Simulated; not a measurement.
**Two states of Li2MnSiO4**

```xyz
16
Lattice="6.2456 0.0619 0.1279 0.0526 5.3312 -0.1031 0.1007 -0.0954 4.9269" Properties=species:S:1:pos:R:3 pbc="T T T"
Li    4.7905    4.3435    4.8677
Li    4.6808    0.9225    2.4865
Li    1.5471    4.4371   -0.0271
Li    1.6810    0.8217    2.5346
Mn    3.2538    1.7676    4.9464
Mn    6.2793    3.6160    2.5604
Si    0.1153    1.5676    4.7957
Si    3.2849    3.6844    2.3843
O     3.1591    3.6881    0.8206
O     0.2639    1.5018    3.1805
O     3.1191    2.0135    2.9019
O     6.2223    3.3986    0.4696
O     4.9613    0.9224    0.6071
O     4.5941    4.3048    2.9488
O     1.4378    1.0401    0.3219
O     1.8632    4.3740    2.9843
```

Method: PBE; PAW, plane waves to 420 eV, 3×4×4 (shifted by 0.5, 0.5, 0.5 steps) mesh, fermi-dirac occupations (width 0.1 eV), atoms fixed.

State A: Mn5 down, Mn6 down (collinear spin). State B: Mn5 up, Mn6 down (collinear spin).

Which state is lower, and how do they differ?

They are level within 1 meV an atom.

| state | free energy (meV/atom) | largest moment in a small sphere (μB) | net moment (μB/cell) | gap on mesh (eV) | pressure (GPa) | largest force (eV/Å) |
| --- | --- | --- | --- | --- | --- | --- |
| A | 0.9 | 3.77 | 10.00 | 2.09 | 7.5 | 6.19 |
| B | 0.0 | 3.76 | 0.00 | 2.13 | 7.4 | 6.19 |

Origin: a strained cell with displaced atoms, so it need not be a known compound. Caveats: an odd or shifted mesh can miss the band edges, so this level's true gap may be smaller; atoms or cell far from equilibrium.

Timing: of two timed runs behind this (inputs of 16 atoms), the shorter took 21 s of wall time and the longer 89 s, on 2 threads (processor not recorded). Launch command: `dft run input.yaml --threads 2 --pin off --max-ram 5120MiB --backend cpu --events-out ev --progress --plain --runs-dir out`. The program was a development build.
